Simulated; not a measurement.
Computed with an electronic-structure code, DFT PBE, scalar-relativistic, plane waves, PAW. All cells share a 420 eV cutoff and Γ-centred k meshes spaced at most about 0.3 Å⁻¹ (about 0.25 or finer for metals, 2π included). No spin polarisation.

All energies are static (0 K, no zero-point motion).

Compare these two cells of Nb₃C₂, each relaxed at this level.

1.

Space group P6_3/mmc (No. 194). a = 3.510 Å, b = 3.510 Å, c = 13.165 Å, α = 90.00°, β = 90.00°, γ = 120.00°
```json
{"atom": "Nb", "site": "4f", "symmetry": "3m.", "x": "0.3333", "y": "0.6667", "z": "0.0794"}
{"atom": "Nb", "site": "2b", "symmetry": "-6m2", "x": "0.0000", "y": "0.0000", "z": "0.2500"}
{"atom": "C", "site": "2a", "symmetry": "-3m.", "x": "0.0000", "y": "0.0000", "z": "0.0000"}
{"atom": "C", "site": "2c", "symmetry": "-6m2", "x": "0.3333", "y": "0.6667", "z": "0.2500"}
```

2.

Space group Cmmm (No. 65). a = 4.432 Å, b = 13.226 Å, c = 4.478 Å, α = 90.00°, β = 90.00°, γ = 90.00°
```
atom  site  symmetry       x       y       z
  Nb    4j       m2m  0.5000  0.6626  0.5000
  Nb    2c       mmm  0.5000  0.0000  0.5000
  Nb    4i       m2m  0.0000  0.6687  0.0000
  Nb    2a       mmm  0.0000  0.0000  0.0000
   C    4i       m2m  0.5000  0.6669  0.0000
   C    2b       mmm  0.5000  0.0000  0.0000
   C    2d       mmm  0.0000  0.0000  0.5000
```

Question: Which is lower in energy, and by how much?

Answer: Cell 2 is lower, by 244 meV/atom. Cell 1 has space group P6_3/mmc (No. 194), 14.0 Å³/atom and no gap on its mesh; cell 2 has space group Cmmm (No. 65), 13.1 Å³/atom and no gap. Counting C atoms around Nb (those within 1.25 times the shortest such distance or 1.15 times the sum of covalent radii, 1.27 where that leaves under three; a slash parts the counts of unlike sites), cell 1 has Nb 3/4 and cell 2 has Nb 3/4/6. The denser one is the lower, and pressure would at first widen the difference. Origin: cell 1, invented; cell 2, invented, then shaken at random and relaxed again. The lowest form computed isn't among them: it has space group P-3m1 (No. 164), 13.1 Å³/atom and lies 83 meV/atom below the best shown.

Cells relaxed within their symmetry can be saddle points. Some candidate types were left out of the draw beforehand, so a known form may be missing.
